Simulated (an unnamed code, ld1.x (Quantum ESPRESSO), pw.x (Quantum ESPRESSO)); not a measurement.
# Equation-of-state test of one ultrasoft potential (Pt (Z = 78))

- Element: platinum
- Generator: ld1.x (Quantum ESPRESSO) 7.5
- Type: ultrasoft
- Functional: PBE
- Relativity: scalar-relativistic
- Frozen core: [Xe] 4f14
- Valence charge: 10
- Reference configuration: 5d9 6s1 6p0
- Partial waves: 6s (bound): rcut 2.15, rcutus 2.70 bohr; 6s channel at 2.3 Ry: rcut 2.15, rcutus 2.70 bohr; 6p (bound, empty): rcut 3.90, rcutus 4.30 bohr; 6p channel at 0.95 Ry: rcut 3.90, rcutus 4.30 bohr; 5d (bound): rcut 1.40, rcutus 1.45 bohr; 5d channel at 2.9 Ry: rcut 1.40, rcutus 1.45 bohr
- Local potential: all-electron potential smoothed inside 2.05 bohr (lloc = -1)
- Core correction: Bessel-smoothed model core inside 1.08 bohr
- Augmentation charge: PSQ, inside the norm-conserving radii

Crystal test: sc Pt in pw.x 7.5, no spin, 12³ k-points, Fermi–Dirac smearing 0.01 Ry, cutoffs 110/880 Ry. The lattice is a test structure that the element need not adopt, and mesh and smearing are coarse.

pw.x input:

```
&control
  calculation='scf', prefix='x', pseudo_dir='./', outdir='./tmp', tstress=.true., disk_io='none'
/
&system
  ibrav=0, nat=1, ntyp=1, ecutwfc=110, ecutrho=880, nbnd=12,
  occupations='smearing', smearing='fd', degauss=0.01
/
&electrons
  conv_thr=1e-09, mixing_beta=0.4, electron_maxstep=70
/
ATOMIC_SPECIES
Pt 1.0 Pt.UPF
CELL_PARAMETERS angstrom
  2.63007484 0.00000000 0.00000000
  0.00000000 2.63007484 0.00000000
  0.00000000 0.00000000 2.63007484
ATOMIC_POSITIONS crystal
Pt 0.0000 0.0000 0.0000
K_POINTS automatic
12 12 12 0 0 0
```

```bash
pw.x < Pt.scf.in > Pt.scf.out
```

Problem. How does the run end?

Solution. It converges; the pressure is 5.95 GPa against -0.80 GPa from all-electron LAPW. The largest radius (4.30 bohr) exceeds half the bond length (2.49 bohr), so the spheres overlap, which is one possible source of error among others. This is a poor potential for the solid. The log shows:

```
     charge density cutoff     =     880.0000  Ry
     scf convergence threshold =      1.0E-09
     Exchange-correlation= PBE
     number of k points=    84  Fermi-Dirac smearing, width (Ry)=  0.0100
     iteration #  1     ecut=   110.00 Ry     beta= 0.40
     total energy              =     -96.18119143 Ry
     estimated scf accuracy    <       0.06348140 Ry
     iteration #  2     ecut=   110.00 Ry     beta= 0.40
     total energy              =     -96.19314179 Ry
     estimated scf accuracy    <       0.00101795 Ry
     iteration #  3     ecut=   110.00 Ry     beta= 0.40
     total energy              =     -96.19326827 Ry
     estimated scf accuracy    <       0.00036673 Ry
     iteration #  4     ecut=   110.00 Ry     beta= 0.40
     total energy              =     -96.19328418 Ry
     estimated scf accuracy    <       0.00000661 Ry
     iteration #  5     ecut=   110.00 Ry     beta= 0.40
     total energy              =     -96.19328647 Ry
     estimated scf accuracy    <       0.00000078 Ry
     iteration #  6     ecut=   110.00 Ry     beta= 0.40
     total energy              =     -96.19328660 Ry
     estimated scf accuracy    <          7.7E-09 Ry
     iteration #  7     ecut=   110.00 Ry     beta= 0.40
     total energy              =     -96.19328661 Ry
     estimated scf accuracy    <          2.3E-09 Ry
     iteration #  8     ecut=   110.00 Ry     beta= 0.40
     the Fermi energy is    13.4906 ev
!    total energy              =     -96.19328661 Ry
     estimated scf accuracy    <          3.0E-10 Ry
     smearing contrib. (-TS)   =      -0.00590005 Ry
     The total energy is F=E-TS. E is the sum of the following terms:
     one-electron contribution =      10.32681328 Ry
     hartree contribution      =       6.44315462 Ry
     xc contribution           =     -55.87026539 Ry
     ewald contribution        =     -57.08708908 Ry
     convergence has been achieved in   8 iterations
          total   stress  (Ry/bohr**3)                   (kbar)     P=       59.53
     Message from routine punch:
     Nothing written, as per user request (disk_io='none')
```

Time and hardware: one of the runs behind this needed 2.7 s of wall time on one thread of Intel Xeon 6975P-C. The host was shared with other jobs, which can slow a run.
